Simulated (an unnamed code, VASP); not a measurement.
# BaCeSe3 in two plane-wave programs, part 2 of 2

Aim: how closely do two programs agree when they are given the same cell, functional and k mesh? The cell is generated by rule, not measured, and may not be a known phase. The two relaxations start from unlike cells of this crystal (the structure described is the unnamed code's start), so only their ends are compared.

VASP 6.6.1 and the unnamed code.

So far: The starting structure; VASP: relaxation of cell and atoms, PBEsol.

The structure was built from a prototype and need not be the compound's stable phase.

## (3) the unnamed code: relaxation of cell and atoms, PBEsol

Level of this step: the unnamed code beside VASP: Kohn-Sham DFT, plane waves, PBEsol (unnamed code).

The unnamed code runs on its PAW soft_1 files.

Its own start cell and the same functional and mesh now go to the unnamed code, which takes its cutoff from its data sets.

Contents of input.yaml:

```yaml
crystal:
  lattice:
    - [5.4631094397, 5.4631094397, 0.0]
    - [5.4631094397, 0.0, 5.4631094397]
    - [5.4631094397, 0.0, -5.4631094397]
  atoms:
    - { symbol: Ba, position: [0.0, 0.0, 0.0] }
    - { symbol: Ba, position: [0.0, 0.5, 0.5] }
    - { symbol: Ce, position: [0.5, 0.25, 0.75] }
    - { symbol: Ce, position: [0.5, 0.75, 0.25] }
    - { symbol: Se, position: [0.4223401849, 0.0, 0.0] }
    - { symbol: Se, position: [0.5776598151, 0.5, 0.5] }
    - { symbol: Se, position: [0.0, 0.5776598151, 0.0] }
    - { symbol: Se, position: [0.0, -0.0776598151, 0.5] }
    - { symbol: Se, position: [0.4223401849, 0.0776598151, 0.5] }
    - { symbol: Se, position: [0.5776598151, 0.4223401849, 0.0] }
kpoints:
  mp_grid: { grid: [6, 6, 6] }
hamiltonian:
  xc: pbesol
  pseudopotentials: { kind: paw, paw: { folder: soft_1 }, xc_functional: pbe }
scf:
  occupations: { method: fixed }
output:
  forces: true
  stress: true
  eigenvalues: true
relax:
  adjacent_minimum: "off"
  f_tol: 0.002
  max_steps: 120
  cell: { stress_tol: 0.03 }
```

Run with:

```bash
dft run input.yaml --threads 8 --pin off --max-ram 16384MiB --backend cpu --events-out ev --progress --plain --runs-dir out
```

Numbers of over 12 decimals in the logs are rounded to 6 here.

What it wrote:

```text
Engine: dft, x86_64-unknown-linux-gnu
Pseudopotentials: kind: paw
Pseudopotential: Ba, paw, valence charge 10, recommended cutoff 420 eV (normal), soft_1/Ba.paw
Pseudopotential: Ce, paw, valence charge 12, recommended cutoff 420 eV (normal), soft_1/Ce.paw
Pseudopotential: Se, paw, valence charge 16, recommended cutoff 420 eV (normal), soft_1/Se.paw
Functional definition: PBEsol
  exchange = pbesol_x
  correlation = pbesol_c
Crystal: 10 atoms, lattice volume = 326.099 Å³
Basis set: ecut = 420 eV, 6375 PW (Γ), exchange–correlation on 108×108×108 points (8 copies of the dense FFT grid, shifted against one another)
Bands: 84, of which v1, the nominal top of the filled ones, is band 70 counted from 1 (69 counted from 0)
Symmetry: 12 space group operations
Space group: R-3c (ITA 167), of the structure as read, at distance tolerance 6.9e-5 Å
k-points: 32 of 216
Non-local potential: Ba, projectors of the file, l = 0: 3, l = 1: 2, l = 2: 2, l = 3: 2
Non-local potential: Ce, projectors of the file, l = 0: 3, l = 1: 2, l = 2: 2, l = 3: 3
Non-local potential: Se, projectors of the file, l = 0: 2, l = 1: 2, l = 2: 3, l = 3: 1
PAW form: soft (Blöchl's): semilocal exchange-correlation on the pseudo side does not see the compensation charge
PAW frozen core: Ba, regenerated for the run's functional, and the local potential with it (the file was generated under x = pbe(κ = 0.804, μ = 0.219515), c = pbe(β = 0.066725))
PAW frozen core: Ce, regenerated for the run's functional, and the local potential with it (the file was generated under x = pbe(κ = 0.804, μ = 0.219515), c = pbe(β = 0.066725))
PAW frozen core: Se, regenerated for the run's functional, and the local potential with it (the file was generated under x = pbe(κ = 0.804, μ = 0.219515), c = pbe(β = 0.066725))
PAW one-centre angular grid: Ba, 194 points (default); XC on 64 Gauss nodes
PAW one-centre angular grid: Ce, 590 points (default); XC on 64 Gauss nodes
PAW one-centre angular grid: Se, 590 points (default); XC on 64 Gauss nodes
Initial density: superposition of atomic densities (chi_scale 0.1, normalization cell, long waves kept (reshape's long-wave potential 0.00 eV rms))
Initial wavefunctions: pseudopotential atomic-orbital guess
Functional: x = pbesol(κ = 0.804, μ = 0.123457), c = pbesol(β = 0.046)
SCF iter   1: F=—  HF=-57274.969222 eV  |F-HF|=—  |Δ(HF+E_count)|=         —  Δρ=3.63e-1  dr2=7.02e2  ethr=3.10e-3  ⟨swp⟩=4.0  Hψ=8010  notcnv=0  defer=264
preconditioner: auto → Resta (q_TF=auto, 2.370 Å⁻¹)  ε∞=9.2  [insulator: Δε(μ)=0.000 eV  Ē_g=5.563 eV  n_scr=64 (ndim 8)  ℏωp=15.9 eV  f_vac=0.000  ε∞_Penn≈9.2]
SCF iter   2: F=—  HF=-57367.074365 eV  |F-HF|=—  |Δ(HF+E_count)|=    9.21e1  Δρ=2.15e-1  dr2=1.98e2  ethr=3.10e-3  ⟨swp⟩=8.7  Hψ=11422  notcnv=0  defer=386
SCF iter   3: F=—  HF=-57306.302517 eV  |F-HF|=—  |Δ(HF+E_count)|=    6.08e1  Δρ=1.51e-1  dr2=9.82e1  ethr=3.10e-3  ⟨swp⟩=4.9  Hψ=7246  notcnv=0  defer=359
SCF iter   4: F=—  HF=-57262.310355 eV  |F-HF|=—  |Δ(HF+E_count)|=    4.40e1  Δρ=6.27e-2  dr2=1.75e1  ethr=3.10e-3  ⟨swp⟩=4.8  Hψ=6403  notcnv=0  defer=357
SCF iter   5: F=—  HF=-57259.500137 eV  |F-HF|=—  |Δ(HF+E_count)|=    2.81e0  Δρ=9.17e-2  dr2=4.22e1  ethr=3.10e-3  ⟨swp⟩=3.8  Hψ=6013  notcnv=0  defer=173  recentre
SCF iter   6: F=—  HF=-57259.783388 eV  |F-HF|=—  |Δ(HF+E_count)|=   2.83e-1  Δρ=4.46e-2  dr2=9.57e0  ethr=3.10e-3  ⟨swp⟩=4.0  Hψ=7783  notcnv=0  defer=177
SCF iter   7: F=—  HF=-57258.464265 eV  |F-HF|=—  |Δ(HF+E_count)|=    1.32e0  Δρ=2.40e-2  dr2=2.80e0  ethr=3.10e-3  ⟨swp⟩=3.2  Hψ=3909  notcnv=0  defer=134
SCF iter   8: F=—  HF=-57258.266320 eV  |F-HF|=—  |Δ(HF+E_count)|=   1.98e-1  Δρ=1.97e-2  dr2=1.89e0  ethr=2.00e-3  ⟨swp⟩=3.0  Hψ=3701  notcnv=0  defer=161
SCF iter   9: F=—  HF=-57258.166948 eV  |F-HF|=—  |Δ(HF+E_count)|=   9.94e-2  Δρ=6.66e-3  dr2=2.17e-1  ethr=1.35e-3  ⟨swp⟩=2.0  Hψ=3240  notcnv=0  defer=79
SCF iter  10: F=—  HF=-57258.155410 eV  |F-HF|=—  |Δ(HF+E_count)|=   1.15e-2  Δρ=3.45e-3  dr2=6.07e-2  ethr=1.55e-4  ⟨swp⟩=2.1  Hψ=3005  notcnv=0  defer=363
[...]
SCF iter  14: F=—  HF=-57258.151022 eV  |F-HF|=—  |Δ(HF+E_count)|=   2.19e-5  Δρ=3.95e-5  dr2=7.41e-6  ethr=1.61e-7  ⟨swp⟩=2.0  Hψ=2867  notcnv=0  defer=384
SCF iter  15: F=—  HF=-57258.150963 eV  |F-HF|=—  |Δ(HF+E_count)|=   5.93e-5  Δρ=8.59e-6  dr2=4.11e-7  ethr=5.29e-9  ⟨swp⟩=1.9  Hψ=3839  notcnv=0  defer=75
[...]
Basis set: ecut = 420 eV, 6121 PW (Γ), exchange–correlation on 108×108×100 points (8 copies of the dense FFT grid, shifted against one another)
Initial wavefunctions: pseudopotential atomic-orbital guess (no wavefunctions were taken with the density)
iter 1 solved again at ethr=9.03e-8 eV; its pass at ethr=3.10e-3 eV (dr2=1.26e-4 eV) is discarded
SCF iter   1: F=—  HF=-57258.267712 eV  |F-HF|=—  |Δ(HF+E_count)|=         —  Δρ=1.43e-4  dr2=1.66e-6  ethr=9.03e-8  ⟨swp⟩=3.0  Hψ=16172  notcnv=0  defer=382
preconditioner: auto → Resta (q_TF=auto, 2.386 Å⁻¹)  ε∞=5.3  [insulator: Δε(μ)=0.947 eV  Ē_g=8.561 eV  n_scr=64 (ndim 8)  ℏωp=17.8 eV  f_vac=0.011  ε∞_Penn≈5.3]
SCF iter   2: F=—  HF=-57258.267929 eV  |F-HF|=—  |Δ(HF+E_count)|=   2.17e-4  Δρ=7.29e-5  dr2=5.80e-7  ethr=1.18e-9  ⟨swp⟩=2.0  Hψ=4859  notcnv=0  defer=179
SCF iter   3: F=—  HF=-57258.268026 eV  |F-HF|=—  |Δ(HF+E_count)|=   9.71e-5  Δρ=2.71e-5  dr2=2.93e-6  ethr=4.14e-10  ⟨swp⟩=2.0  Hψ=3900  notcnv=0  defer=162  recentre
SCF iter   4: F=—  HF=-57258.268027 eV  |F-HF|=—  |Δ(HF+E_count)|=   5.01e-7  Δρ=1.13e-5  dr2=1.94e-7  ethr=4.14e-10  ⟨swp⟩=2.0  Hψ=3896  notcnv=0  defer=183
SCF iter   5: F=—  HF=-57258.268028 eV  |F-HF|=—  |Δ(HF+E_count)|=   1.54e-6  Δρ=8.12e-7  dr2=7.72e-10  ethr=1.39e-10  ⟨swp⟩=2.0  Hψ=2775  notcnv=0  defer=176
SCF iter   6: F=—  HF=-57258.268028 eV  |F-HF|=—  |Δ(HF+E_count)|=   7.14e-9  Δρ=1.84e-7  dr2=1.26e-10  ethr=1.00e-12  ⟨swp⟩=2.0  Hψ=4831  notcnv=0  defer=179
SCF iter   7: F=-57258.268028 eV  HF=-57258.268028 eV  |F-HF|=7.28e-12  |Δ(HF+E_count)|=    0.00e0  Δρ=7.93e-8  dr2=3.47e-11  ethr=1.00e-12  ⟨swp⟩=11.1  Hψ=14372  notcnv=0
SCF 5 converged in 7 iterations: F = -57258.268028 eV  dr2 = 3.47e-11
relax step   5: F+E_penalty+E_count = -57258.26802842 eV  Δ(F+E_penalty+E_count) = +7.127e-4 eV  max|allowed force component| = 9.584e-4 eV/Å  Δτ_max = 0.0000 Å  P = -0.001 GPa  Ω = 313.308 Å³  stress off target by 2.56e-3 GPa  SCF on the basis re-selected at this cell (its energy is not comparable with the rows above)  (7 SCF iters)
basis re-selected at this cell: Δ(F+E_penalty+E_count) = +7.127e-4 eV, ΔP = +0.002 GPa vs the last step (what re-selecting the basis moved, of the pressure what is left beyond the Pulay correction that the steps carried, after the strain that the cell walked since its last selection, with what the two solves' SCF thresholds leave and, on support functions, any second-order correction that the steps lacked; it is no measure of the basis error at this ecutwfc). The dense FFT grid was sized anew with the basis: this SCF ran on 54×54×50 points, the steps before it on 54×54×54, so part of this shift can come from that change (see relax.cell in the input reference). [rest of the remark cut]
SCF converged after 7 iterations
Free energy (F): -57258.268028 eV
Harris-Foulkes:  -57258.268028 eV  (|F-HF|=7.28e-12)
Internal energy: -57258.268028 eV  (E = F + TS)
E sigma→0 (E₀):  -57258.268028 eV
Fermi energy:    7.246012 eV
--- Per-component energies (eV) ---
  E_band       = -2524.663090
  E_kinetic    = 1456.604872
  E_local      = -19276.830771  (includes V_loc(G=0)·N_el)
  E_nonlocal   = -1712.946079
  E_hartree    = 9773.939485
  E_xc         = -1191.869252
  E_vxc        = -1141.478072  (∫ρ·V_xc dr)
  E_paw        = -33715.315055  (= ΣΔE_a)
  E_vpaw       = -1397.890011  (= ΣTr[D̂ρ^β])
  E_aug_tail   = -0.002253  (compensation charges beyond the density's cutoff)
  E_ewald      = -12598.654260
  E_core_change = 6.805285  (= ΣΔE_core)
  E_smearing   = -0.000000  (= −TS)
  E_closure    = 0.000000  (closes the sum)
  Σ components = -57258.268028   (vs F -57258.268028, Δ=0.00e0)
--- Forces (eV/Å), atoms counted from 1 ---
  atom   1  Ba    -0.00000000     0.00000000     0.00000000
  atom   2  Ba     0.00000000    -0.00000000    -0.00000000
  atom   3  Ce     0.00000000    -0.00000000     0.00000000
  atom   4  Ce    -0.00000000     0.00000000    -0.00000000
  atom   5  Se    -0.00095839    -0.00095839     0.00000000
  atom   6  Se     0.00095839     0.00095839     0.00000000
  atom   7  Se     0.00095839    -0.00000000     0.00095839
  atom   8  Se    -0.00095839     0.00000000    -0.00095839
  atom   9  Se     0.00000000    -0.00095839     0.00095839
  atom  10  Se    -0.00000000     0.00095839    -0.00095839
  max |Σ_I F_I| component: 3.69e-18 eV/Å
--- Stress (GPa, compression-positive) ---
       -0.000734       0.000915       0.000915
        0.000915      -0.000734      -0.000915
        0.000915      -0.000915      -0.000734
  P = ⅓ Tr σ = -0.0007 GPa (-0.007 kbar)
--- Band table (eV; the first three rows and the last of 32) ---
  k-point 0: bands = [... 66 lower, 6.8289, 6.9080, 6.9080, 6.9776, 8.1933, 8.2311, 8.2311, 8.2368, ... 10 higher]
  k-point 1: bands = [... 66 lower, 6.7475, 6.8282, 6.9481, 6.9481, 8.2027, 8.2317, 8.2470, 8.2470, ... 10 higher]
  k-point 2: bands = [... 66 lower, 6.3695, 6.7723, 6.8152, 6.8152, 8.2140, 8.2238, 8.2649, 8.2649, ... 10 higher]
  k-point 31: bands = [... 66 lower, 6.7264, 6.7264, 6.9907, 6.9907, 8.2165, 8.2165, 8.2588, 8.2588, ... 10 higher]
--- Relaxed structure (4 steps of the walk, 4 accepted, 1 SCFs on fresh bases) ---
  F+E_penalty+E_count = -57258.26802842 eV   max|allowed force component| = 9.584e-4 eV/Å   (the final SCF, on the basis selected at the relaxed cell)
  cell:  # Å, volume = 313.3084 Å³
    - [5.498977, 5.498977, 0.0]
    - [5.498977, 0.0, 5.498977]
    - [5.286711, 0.212265, -5.286711]
  atoms:
    - { symbol: Ba, position: [0, 0, 0] }
    - { symbol: Ba, position: [7.589415207398531e-19, 0.5, 0.500000] }
    - { symbol: Ce, position: [0.5, 0.250000, 0.750000] }
    - { symbol: Ce, position: [0.500000, 0.75, 0.250000] }
    - { symbol: Se, position: [0.413091, 3.2881755289160555e-19, -3.5632660032941055e-19] }
    - { symbol: Se, position: [0.586909, 0.5, 0.5] }
    - { symbol: Se, position: [0.0, 0.586909, 0.0] }
    - { symbol: Se, position: [-1.734723475976807e-18, -0.086909, 0.5] }
    - { symbol: Se, position: [0.413091, 0.086909, 0.500000] }
    - { symbol: Se, position: [0.586909, 0.413091, -2.7755575615628914e-17] }
```

Wall time 40 s (8 threads of AMD EPYC 7B13 (Zen 3), shared host); peak memory 2 GiB.

In the SCF lines HF is the Harris–Foulkes energy and dr2 the Hartree energy of the density residual, in eV; the loop may stop once dr2 is under the threshold and the program's other checks hold. Hψ counts applications of the Hamiltonian.

## (4) Comparison

Known differences besides the potentials themselves: fixed occupations in the unnamed code, narrow Gaussian smearing in VASP; the data sets hold 140 valence electrons in the unnamed code (on its PAW soft_1 files) and 80 in VASP; the cutoff is 420 eV in the unnamed code and 500 eV in VASP; the unnamed code makes its cores anew for this functional, VASP keeps those of its PBE data sets; the unnamed code adds a Pulay correction to the stress that steers its cell, VASP none. Total energies have different zeros and are not compared.

Both answers:

| quantity | unnamed code | VASP | difference |
| --- | --- | --- | --- |
| volume (Å³) | 313.31 | 314.94 | -0.52 % |
| edge a after relaxation, in the typed setting (Å) | 7.777 | 7.785 | -0.10 % |
| edge c after relaxation, in the typed setting (Å) | 7.480 | 7.497 | -0.24 % |

## (5) Outcome

| Item | Value |
| --- | --- |
| difference in volume (relaxation of cell and atoms, PBEsol) | -0.52 % |

In words: The difference in volume is -0.52 % (relaxation of cell and atoms, PBEsol), within the 1.2 % picked in this series as the mark of a large difference, as far as the stopping tolerances let one tell. The data sets hold unlike numbers of valence electrons (140 in the unnamed code and 80 in VASP), so part of the differences may come from the potentials. Such differences can come from data sets, numerical settings and the points named under the comparisons, not from the functional's error against experiment.

[Lines on the potential files, build, host, timing and source positions are cut from VASP's logs without a mark.]

[Logs are printed without paths, hosts, clocks, repeated set-up lines and the standing remarks that a program may print on its own settings, such as how far it seeks lower states.]

[Hosts, paths, dates, database ids (printed as entryN), source tags and the programs' standing remarks are cut or masked in the printed files.]

[VASP runs that did not converge can be left out without a line of their own.]
